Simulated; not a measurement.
# ZnCdS₂: rattling a relaxed structure

The structure comes from a generated guess, relaxed at this level; another structure or a mixture of phases may lie lower.

The calculation used an electronic-structure code, DFT PBE, scalar-relativistic, plane waves, PAW. Cutoff 420 eV; k points 12×12×2 on the computed 8-atom cell (Γ-centred); Gaussian smearing, width 0.02 eV; no spin polarisation.

The cell below (8 atoms, space group P6_3mc (No. 186)) is relaxed within its symmetry.

```cif
data_structure
_symmetry_space_group_name_H-M 'P 1'
_symmetry_Int_Tables_number 1
_cell_length_a 4.0056
_cell_length_b 4.0056
_cell_length_c 13.2486
_cell_angle_alpha 90.000
_cell_angle_beta 90.000
_cell_angle_gamma 120.000
_cell_volume 184.09
loop_
_atom_site_label
_atom_site_type_symbol
_atom_site_fract_x
_atom_site_fract_y
_atom_site_fract_z
_atom_site_occupancy
Zn1 Zn 0.33333 0.66667 0.24979 1
Zn2 Zn 0.66667 0.33333 0.74979 1
Cd1 Cd 0.00000 0.00000 0.00263 1
Cd2 Cd 0.00000 0.00000 0.50263 1
S1 S 0.00000 0.00000 0.19539 1
S2 S 0.00000 0.00000 0.69539 1
S3 S 0.33333 0.66667 0.42719 1
S4 S 0.66667 0.33333 0.92719 1
```

For the test it was strained at random (σ = 1.5 % a component), the atoms were moved at random (σ = 0.05 Å), and all was relaxed again on a coarse 6×6×1 mesh (in the run’s order of axes) with 0.10 eV smearing, with no symmetry imposed.

Problem. Does it come back?

Solution. It returns, within 1 meV/atom of the unmoved cell on that mesh and with the same symmetry when read at 0.1 Å. So it is stable against the distortions that fit this cell and that this random move excites. Modes that don't fit the cell aren't tested.

Wall time of the runs with 8 atoms in the input, where recorded: PBE single point, 1.3 s; PBE cell relaxation (2 runs), 17 to 22 s each. They ran on 4 threads of Arm Neoverse V2. Launch command: `dft run input.yaml --threads 4 --pin off --max-ram 8192MiB --backend cpu --events-out ev --progress --plain --runs-dir out`. This isn't a like-for-like benchmark. The hosts were shared, and the program was a development build.
